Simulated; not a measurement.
A relaxed 1×1 slab of 6 planes, cut along (100) from a diamond crystal of one element, has a cell area of 6.34 Å² and a bulk spacing of 0.890 Å between its first planes. All-electron LAPW (r²SCAN, scalar-relativistic, no spin polarisation) gives γ = 8.93 J/m², Φ = 7.42 eV and a change of the outer spacing of -12.7 %. The diamond structure needn't be the element's own.

Which element is it?

C. Other candidates weren't computed, and some may come near.

Cost: 3 timed runs behind this (inputs of 4 to 6 atoms) took 6.6 s to 2.1 min of wall time each, on 2 threads of Intel Xeon Platinum 8488C (Sapphire Rapids). The hosts were shared with other jobs. The program was a development build.
